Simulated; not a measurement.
Cd2SO as one 4-atom ordering (P-4m2) on the zincblende lattice, relaxed with r2SCAN, was run under altered settings. All numbers are computed, without spin polarisation but where a row says otherwise.

```
CELL_PARAMETERS angstrom
3.91897 0.00000 0.00000
0.00000 3.91897 0.00000
0.00000 0.00000 5.28804
ATOMIC_POSITIONS crystal
O 0.00000 0.00000 0.00000
Cd 0.00000 0.50000 0.79685
S 0.50000 0.50000 0.50000
Cd 0.50000 0.00000 0.20315
```

The base run's other keys:
```yaml
kpoints:
  mp_grid: { grid: [4, 4, 2] }
hamiltonian:
  xc: hse06
scf:
  occupations: { method: fermi_dirac, width: 0.02 }
  n_extra_bands: 5
```

It takes 28 iterations with 1593 plane waves at 420 eV and 12 k points, and leaves a mean stress of +0.28 GPa. The gap over this mesh is 1.013 eV. It ran on 4 threads of Arm Neoverse N1 (shared host).

Outcomes, with energy and stress as changes against the base:
```csv
setting,outcome,ΔF (meV/atom),Δ mean stress (GPa),gap on the mesh (eV),iterations,wall time
"PBE hybrid, exx coeff 0.35, omega 0.1 1/Å",converged,–,-0.9,1.913,31,28 s
hamiltonian.xc: lc_wpbe,converged,–,-2.7,5.942,34,34 s
basis.ecutrho_ratio: 12,converged,0.0,0.0,1.013,28,31 s
```
A dash marks a value that wasn't obtained or can't be compared. Stress is positive in compression. The base took 26 s. The base's mesh is coarse for a hybrid, so its own values aren't converged.

- PBE hybrid, exx coeff 0.35, omega 0.1 1/Å. That is 35 % exact exchange, screened with ω = 0.1 1/Å, against HSE06's 25 % screened at 0.208 1/Å. The mean stress moves by -0.9 GPa and the gap on the mesh by +0.900 eV (to 1.913). Totals of different functionals aren't comparable. The program warns that on this mesh the truncation of the exchange isn't bounded, so part of the change can be an error of the mesh.
- hamiltonian.xc: lc_wpbe. The mean stress moves by -2.7 GPa and the gap on the mesh by +4.929 eV (to 5.942). It's another functional on the same cell, so totals aren't comparable.

Within 1 meV an atom, 0.1 GPa and 0.005 eV of the base stay: basis.ecutrho_ratio: 12.

Spin-orbit coupling is left out.

The program warns that its thresholds are loose for a hybrid's stress.

The meshes of the hybrids are coarse, so their gaps aren't converged to the digits shown.
